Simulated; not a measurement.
# Charge transition levels of V started on a Na site in rocksalt NaF

Supercell of 64 atoms (a = 9.260 Å, b = 9.260 Å, c = 9.260 Å, α = 90.00°, β = 90.00°, γ = 90.00°), the single k point (¼, ¼, ¼) without its symmetry partners, the program with PAW and plane waves, without spin–orbit coupling. Each charge state was relaxed with PBEsol; other functionals are single points on PBEsol atoms; where several starts ran, each row takes the lowest. The valence top and gap of the host come from its small cell on a dense mesh, with the band extrema sought between the mesh points, lined up by the mean potential. Energies hold the monopole and alignment terms (assumed dielectric constant 5.1) and put the Fermi level at the host's valence top.

PBEsol (host gap 6.20 eV):

| charge | energy less that of q = +2 (eV) | moment (μB) | nearest atoms to the placed atom or the middle of the vacant sites (Å) |
| --- | --- | --- | --- |
| +2 | 0.000 | 2.0 | F 1.95, F 1.95, F 1.96, F 1.96, F 1.96, F 1.96 |
| +1 | 3.114 | 3.0 | F 2.10, F 2.10, F 2.10, F 2.10, F 2.10, F 2.10 |
| 0* | 9.317 | 4.0 | F 2.10, F 2.10, F 2.11, F 2.11, F 2.11, F 2.11 |
| −1* | 16.180 | 3.0 | F 2.10, F 2.10, F 2.10, F 2.10, F 2.10, F 2.10 |

(1) Where do the PBEsol transition levels lie? A level (q/q′) is [E(q′) − E(q)]/(q − q′).

r²SCAN (host gap 7.15 eV):

| charge | energy less that of q = +2 (eV) | moment (μB) | nearest atoms to the placed atom or the middle of the vacant sites (Å) |
| --- | --- | --- | --- |
| +2 | 0.000 | 2.0 | F 1.95, F 1.95, F 1.96, F 1.96, F 1.96, F 1.96 |
| +1 | 3.099 | 3.0 | F 2.10, F 2.10, F 2.10, F 2.10, F 2.10, F 2.10 |
| 0* | 10.246 | 4.0 | F 2.10, F 2.10, F 2.11, F 2.11, F 2.11, F 2.11 |
| −1* | 18.064 | 3.0 | F 2.10, F 2.10, F 2.10, F 2.10, F 2.10, F 2.10 |

(2) Where do the r²SCAN transition levels lie? A level (q/q′) is [E(q′) − E(q)]/(q − q′).

* the charge sits partly or wholly in a band of the host, so this cell can't place a level with this state, and a match or miss with it says little.

A level within a few tenths of an eV of an edge may be shallow, or near the edge only because that functional's gap is too small. A cell of this size at one k point can't place a shallow carrier.

Semilocal functionals tend to spread a hole or an electron that a hybrid traps.

The alignment term reaches 0.37 eV here, and the levels are uncertain by a good part of that.

By PBEsol the host's top filled band at this k point lies 0.04 eV below the valence top and its lowest empty band 0.55 eV above the conduction edge. By r²SCAN the host's top filled band at this k point lies 0.04 eV below the valence top and its lowest empty band 0.54 eV above the conduction edge. A charge in those bands shifts the levels by as much, and the point-charge term doesn't apply to it.

A level outside the gap means that one of its two charge states isn't stable for a Fermi level in the gap, in this cell.

Answers

(1) Among the charges computed, from the valence top: (+2/+1) at 3.11 eV; (+1/0) at 6.20 eV (with a starred state), above the gap; (0/−1) at 6.86 eV (with a starred state), above the gap.

(2) Among the charges computed, from the valence top: (+2/+1) at 3.10 eV; (+1/0) at 7.15 eV (with a starred state); (0/−1) at 7.82 eV (with a starred state), above the gap.

The one level supported here, (+2/+1), lies near mid-gap and separates V(III) from V(II) on the Na site. The moments of 2.0 and 3.0 μB fit high-spin d² and d³ ions, so the added electron enters the V 3d shell. The shortest V–F distances grow from about 1.95 to 2.10 Å, because the lower ionic charge attracts fluoride less and the extra electron occupies a t₂g-type orbital that is weakly π-antibonding with F 2p.

Measured from the valence top, the level hardly moves between the functionals, while the gap widens from 6.20 to 7.15 eV. The added width therefore lies almost wholly between the level and the conduction edge, probably because the V 3d and F 2p states shift by similar amounts.

In the neutral and negative cells the V–F distances barely change, which suggests that V stays divalent and the further electrons go to the host; they give no evidence for V(I). Since no +3 state was computed, the calculation leaves open whether V(IV) forms when the Fermi level is near the valence top.

Wall time of the runs: PBEsol single point (6 runs), 0.2 to 20 s each on 7 to 8 threads, plus one NVIDIA GB300 GPU for 2 of the runs; r2SCAN single point (10 runs), 0.5 to 41 s each on 7 to 8 threads, plus one NVIDIA GB200 or GB300 GPU for 6 of the runs; PBEsol relaxation (4 runs, 64 atoms), 4.8 to 11 s each on one NVIDIA GB200 GPU, with 8 threads. They ran on 7 to 8 threads of Arm Neoverse V2 (where recorded), plus one NVIDIA GB200 or GB300 GPU for 12 of the runs. This isn't a like-for-like benchmark. Some machines were shared with other jobs. The program was a development build.
